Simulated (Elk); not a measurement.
**Band table of a virtual crystal with nuclear charges 20.00, 16.25**

```
cell (Å)
  0.0000 2.6243 2.6243
  2.6243 0.0000 2.6243
  2.6243 2.6243 0.0000
atom  nuclear charge  fractional position
  1  20.00  0.0000 0.0000 0.0000
  2  16.25  0.5000 0.5000 0.5000
```

This is a prototype cell at a chosen volume, and whether it is the ground state is a separate question.

Computed with Elk 11.2.3 (with local patches); functional PBE, scalar-relativistic. Settings: a Γ-centred 10×10×10 k mesh, Fermi–Dirac smearing of 0.054 eV, R·Kmax = 7.5, lmax = 8, sphere radii Ca 2.36, Z=16.25 2.36 bohr, no spin polarisation. Methods: all-electron APW+lo with Dirac cores.

This run: nuclear charges 20 and 16.25.

Fractional nuclear charges stand for the mean of neighbouring elements (virtual-crystal approximation).

Elk's basis wasn't converged run by run.

Path points, in fractions of the reciprocal vectors: Γ (0.000, 0.000, 0.000), X (0.500, 0.000, 0.500), U (0.625, 0.250, 0.625), K (0.375, 0.375, 0.750), L (0.500, 0.500, 0.500), W (0.500, 0.250, 0.750). The distance column jumps between branches of the path. Levels in eV from the Fermi level; bands 2 to 14, counted from the lowest band of the run. The gap is zero.

```
# k(1/Å) point b2 b3 b4 b5 b6 b7 b8 b9 b10 b11 b12 b13 b14
0.000 Γ -22.25 -22.25 -22.25 -15.94 -3.52 -3.52 -3.52 1.13 1.13 1.13 1.97 1.97 2.49
0.171 - -22.28 -22.25 -22.25 -15.86 -3.96 -3.61 -3.61 0.96 1.40 1.40 2.02 2.25 2.96
0.342 - -22.35 -22.27 -22.27 -15.65 -4.84 -3.81 -3.81 0.52 2.11 2.11 2.17 2.58 4.43
0.513 - -22.44 -22.30 -22.30 -15.40 -5.62 -4.03 -4.03 -0.02 2.39 3.00 3.06 3.06 6.19
0.684 - -22.52 -22.33 -22.33 -15.22 -6.06 -4.19 -4.19 -0.51 2.65 3.52 4.02 4.02 7.73
0.855 - -22.56 -22.35 -22.35 -15.16 -6.15 -4.30 -4.30 -0.90 2.90 4.06 4.67 4.67 6.23
1.026 - -22.58 -22.37 -22.37 -15.17 -6.05 -4.35 -4.35 -1.15 3.08 4.39 4.91 4.91 5.28
1.197 X -22.59 -22.38 -22.38 -15.19 -5.97 -4.36 -4.36 -1.23 3.15 4.33 4.95 4.95 5.16
1.338 - -22.58 -22.40 -22.37 -15.15 -5.95 -4.60 -4.42 -0.97 3.32 4.49 4.86 4.89 5.17
1.479 - -22.56 -22.45 -22.36 -15.05 -5.88 -5.13 -4.57 -0.33 3.81 4.59 4.66 4.70 5.44
1.620 U -22.53 -22.51 -22.34 -14.93 -5.75 -5.70 -4.76 0.52 4.15 4.38 4.51 4.54 6.16
2.353 K -22.53 -22.51 -22.34 -14.93 -5.75 -5.70 -4.76 0.52 4.15 4.38 4.51 4.54 6.16
2.512 - -22.58 -22.48 -22.32 -14.81 -6.22 -5.55 -4.94 1.66 3.52 3.89 4.18 5.56 6.61
2.671 - -22.62 -22.43 -22.30 -14.78 -6.48 -5.28 -5.01 2.85 2.90 3.32 3.78 5.86 6.57
2.830 - -22.61 -22.38 -22.27 -14.88 -6.41 -4.96 -4.94 2.24 2.74 3.31 4.09 4.82 6.61
2.988 - -22.56 -22.34 -22.26 -15.10 -6.02 -4.76 -4.56 1.74 2.20 2.91 3.54 5.07 5.46
3.147 - -22.47 -22.30 -22.25 -15.39 -5.37 -4.43 -4.17 1.39 1.75 2.52 2.64 4.19 4.72
3.306 - -22.36 -22.27 -22.25 -15.67 -4.58 -4.03 -3.83 1.20 1.41 1.86 2.29 3.08 3.71
3.464 - -22.28 -22.25 -22.25 -15.87 -3.84 -3.67 -3.60 1.14 1.20 1.35 2.08 2.27 2.81
3.623 Γ -22.25 -22.25 -22.25 -15.94 -3.52 -3.52 -3.52 1.13 1.13 1.13 1.97 1.97 2.49
3.796 - -22.29 -22.25 -22.25 -15.85 -3.88 -3.67 -3.67 1.18 1.28 1.28 2.23 2.23 2.84
3.969 - -22.39 -22.25 -22.25 -15.62 -4.71 -4.03 -4.03 1.27 1.66 1.66 2.95 2.95 3.73
4.142 - -22.53 -22.26 -22.26 -15.28 -5.64 -4.44 -4.44 1.44 2.23 2.23 3.94 3.94 4.65
4.314 - -22.66 -22.27 -22.27 -14.93 -6.46 -4.79 -4.79 1.78 2.96 2.96 4.89 5.03 5.03
4.487 - -22.74 -22.28 -22.28 -14.66 -7.02 -5.01 -5.01 2.28 3.71 3.71 4.36 6.01 6.01
4.660 L -22.78 -22.28 -22.28 -14.55 -7.22 -5.09 -5.09 2.65 3.91 4.09 4.09 6.65 6.65
4.801 - -22.76 -22.29 -22.28 -14.58 -7.14 -5.12 -5.07 2.59 3.73 4.12 4.27 6.30 6.33
4.942 - -22.73 -22.33 -22.30 -14.64 -6.93 -5.21 -5.04 2.45 3.24 4.24 4.69 5.80 6.04
5.083 - -22.67 -22.38 -22.32 -14.73 -6.61 -5.31 -5.02 2.28 2.72 4.44 4.94 5.20 6.22
5.224 - -22.60 -22.43 -22.35 -14.82 -6.22 -5.41 -5.06 2.14 2.31 4.51 4.74 4.80 7.02
5.365 - -22.53 -22.47 -22.40 -14.88 -5.82 -5.47 -5.20 2.05 2.08 4.07 4.62 4.89 7.99
5.506 W -22.48 -22.48 -22.43 -14.91 -5.49 -5.49 -5.43 2.02 2.02 3.90 4.56 4.97 8.43
5.656 - -22.52 -22.44 -22.43 -14.95 -5.71 -5.29 -5.20 0.85 3.19 3.80 4.63 4.96 7.01
5.806 - -22.56 -22.41 -22.41 -15.05 -5.86 -4.93 -4.85 -0.17 3.59 4.17 4.74 4.96 5.69
5.955 - -22.58 -22.39 -22.39 -15.15 -5.94 -4.54 -4.52 -0.93 3.31 4.52 4.77 4.95 5.17
6.105 X -22.59 -22.38 -22.38 -15.19 -5.97 -4.36 -4.36 -1.23 3.15 4.33 4.95 4.95 5.16
```

Time and hardware: the Elk run behind this (2 atoms in its input) needed 15 s of wall time on one thread of Arm Neoverse V1. Command: `OMP_NUM_THREADS=1 elk`. The host was shared with other jobs.
